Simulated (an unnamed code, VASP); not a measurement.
One calculation of Ta, two programs

```xyz
2
Lattice="0.0000 2.8999 2.8999 2.8999 0.0000 2.8999 2.8999 2.8999 0.0000" Properties=species:S:1:pos:R:3 pbc="T T T"
Ta    0.7250    0.7250    0.7250
Ta    5.0748    5.0748    5.0748
```

The cell was built by a generator and needn't be a form met in nature.

Alike in both runs: task relaxation of cell and atoms; functional revPBE; k mesh 9 × 9 × 9; occupations fermi-dirac, width 0.1 eV; no spin polarisation.

|  | VASP | unnamed code |
| --- | --- | --- |
| version | VASP 6.6.1 | unnamed code |
| potentials or method | VASP PAW PBE potentials, release 64 (Ta_pv) | plane waves (420 eV) with PAW, scalar-relativistic |
| plane-wave cutoff (eV) | 600 | 420 |
| valence electrons in the cell | 22 | 26 |

|  | VASP | unnamed code | unnamed code less VASP |
| --- | --- | --- | --- |
| relaxed volume (Å³/atom) | 29.02 | 29.01 | -0.015 |
| relaxed cell length with the largest relative difference (Å) | 4.346 | 4.345 | -0.0007 |
| energy change over the relaxation (meV/atom) | -201 | -197 | +4.0 |

The two sets of potentials don't hold the same shells in valence.

Caveats: the volume moved by over 15 % (VASP); the PAW data sets were made with another functional, which shifts forces and pressure a little (VASP). Spin-orbit coupling is left out, which matters for the levels of Ta.

Run times:

|  | VASP | unnamed code |
| --- | --- | --- |
| wall time | not given | 3.1 s |
| run on | 1 core | 2 threads |
| processor | Intel Xeon 6975P-C (Granite Rapids) | Arm Neoverse V2 |
| launch command | `mpirun -np 1 vasp_std > vasp.out` | not recorded |

Each time is that of a single run on a shared host, so it is rough. The unnamed code's time covers its whole relaxation, of 5 steps. The unnamed code was a development build.
